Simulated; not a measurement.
**Gradients around a point defect in ZnS with Cl replacing S**

Defect: Cl replacing S, cell charge +1, 32 atoms; a supercell of ZnS (wurtzite type, P6_3mc) built from an entry of the Crystallography Open Database (COD), with the ions relaxed around the defect (PBE).

Space group P3m1 (No. 156); a = 7.6220, c = 12.4680 Å, γ = 120.00°.

```
site  Wyckoff  site symmetry       x       y       z
 Zn1       1a            3m.  0.0000  0.0000  0.9816
 Zn2       1a            3m.  0.0000  0.0000  0.5037
 Zn3       3d            .m.  0.9972  0.4986  0.0002
 Zn4       3d            .m.  0.9992  0.4996  0.5048
 Zn9       3d            .m.  0.1800  0.8200  0.2585
Zn10       3d            .m.  0.1671  0.8329  0.7510
Zn15       1c            3m.  0.6667  0.3333  0.2581
Zn16       1c            3m.  0.6667  0.3333  0.7511
  Cl       1a            3m.  0.0000  0.0000  0.1898
 S18       1a            3m.  0.0000  0.0000  0.6903
 S19       3d            .m.  0.9959  0.4979  0.1884
 S20       3d            .m.  0.0001  0.5000  0.6907
 S25       3d            .m.  0.1666  0.8334  0.4411
 S26       3d            .m.  0.1683  0.8317  0.9400
 S31       1c            3m.  0.6667  0.3333  0.4423
 S32       1c            3m.  0.6667  0.3333  0.9390
```

One atom of each set is listed.

Computed with an electronic-structure code: DFT, r2SCAN, plane waves and PAW, scalar-relativistic, 500 eV cutoff, Γ-centred 3×3×2 k-points, Fermi–Dirac smearing 0.01 eV, cell charge +1.

Conventions: |V_zz| ≥ |V_yy| ≥ |V_xx|, η = (V_xx − V_yy)/V_zz, C_Q = eQV_zz/h.

Moments used: Q(35Cl) = -81.12 mb; Q(67Zn) = 122.0 mb; Q(33S) = -69.40 mb.

The last gradient column comes from a run on the pure host: its own cell of 4 atoms at the same lattice, r2SCAN, 10×10×6 k-points, ions relaxed with PBE. Small differences can come from the two k-meshes.

Task: List the sites by distance from the defect with their parameters.

Result: The run is not spin-polarised.

| site | atoms alike | distance (Å) | to the next image (Å) | V_zz (10²¹ V/m²) | η | C_Q (MHz) | V_zz (η) in the pure host |
| --- | --- | --- | --- | --- | --- | --- | --- |
| Cl | 1 | 0.00 | 7.62 | -0.97 | 0.00 | 1.90 | S 0.19 (0.00) |
| Zn9 | 3 | 2.53 | 5.75 | 9.09 | 0.12 | 26.8 | 0.033 (0.00) |
| Zn1 | 1 | 2.60 | 8.05 | 10.57 | 0.00 | 31.2 | 0.033 (0.00) |
| S19 | 3 | 3.81 | 3.81 | -1.32 | 0.30 | 2.21 | 0.19 (0.00) |
| S26 | 3 | 3.83 | 6.59 | 1.16 | 0.14 | -1.95 | 0.19 (0.00) |
| S25 | 3 | 3.83 | 6.61 | 1.73 | 0.20 | -2.90 | 0.19 (0.00) |
| Zn2 | 1 | 3.91 | 8.55 | -0.61 | 0.00 | -1.81 | 0.033 (0.00) |
| Zn15 | 1 | 4.48 | 4.48 | -1.83 | 0.00 | -5.41 | 0.033 (0.00) |
| Zn3 | 3 | 4.48 | 4.48 | 1.09 | 0.70 | 3.22 | 0.033 (0.00) |
| S32 | 1 | 5.40 | 5.40 | -0.32 | 0.00 | 0.533 | 0.19 (0.00) |
| S31 | 1 | 5.41 | 5.41 | 0.78 | 0.00 | -1.31 | 0.19 (0.00) |
| Zn4 | 3 | 5.47 | 5.47 | -0.79 | 0.66 | -2.33 | 0.033 (0.00) |
| Zn16 | 1 | 7.02 | 7.02 | 0.68 | 0.00 | 2.01 | 0.033 (0.00) |
| S20 | 3 | 7.30 | 7.30 | 0.37 | 0.26 | -0.629 | 0.19 (0.00) |

The nearest sites are listed, then the nearest (where missing) and the farthest of each element: 14 of 16 sites, with |V_zz| up to 1.04 on the others.

Against the pure host, among the host's own atoms, the gradient tensor moves most on Zn1 at 2.60 Å, by 10.54 along its most changed direction (V_zz from 0.033 to 10.57); on S20, the farthest listed (7.30 Å), it moves by 0.18. On S26 the largest value lies along another axis than in the host, so the two V_zz can't be compared directly. On S32 the defect's part outweighs the host's, and V_zz turns sign along the same axis.

The impurity has 4 Zn at 2.53–2.60 Å.

The defect repeats with the cell of 32 atoms, so it feels its images. S19, Zn15, Zn3, S32, S31, Zn4 and Zn16 and others lie about as near to a second image as to the first, so V_zz and η there (zeros too) aren't those beside a lone defect. The relaxation keeps the site symmetry 3m of the start, so the impurity can move only along its axis; a start off the site could end lower. A uniform background compensates the cell's charge. With these PAW files V_zz is typically within 2 to 3 % of all-electron values, but misses above 10 % occur on Zn.

Hardware: 1 thread of Arm Neoverse V2 (aarch64; 8 cores open to the job, memory cap 3.0 GiB, no GPU), a shared host with a load of 0.4 a core. Wall time 4.7 min, CPU time 4.7 min, peak memory 2.3 GiB.
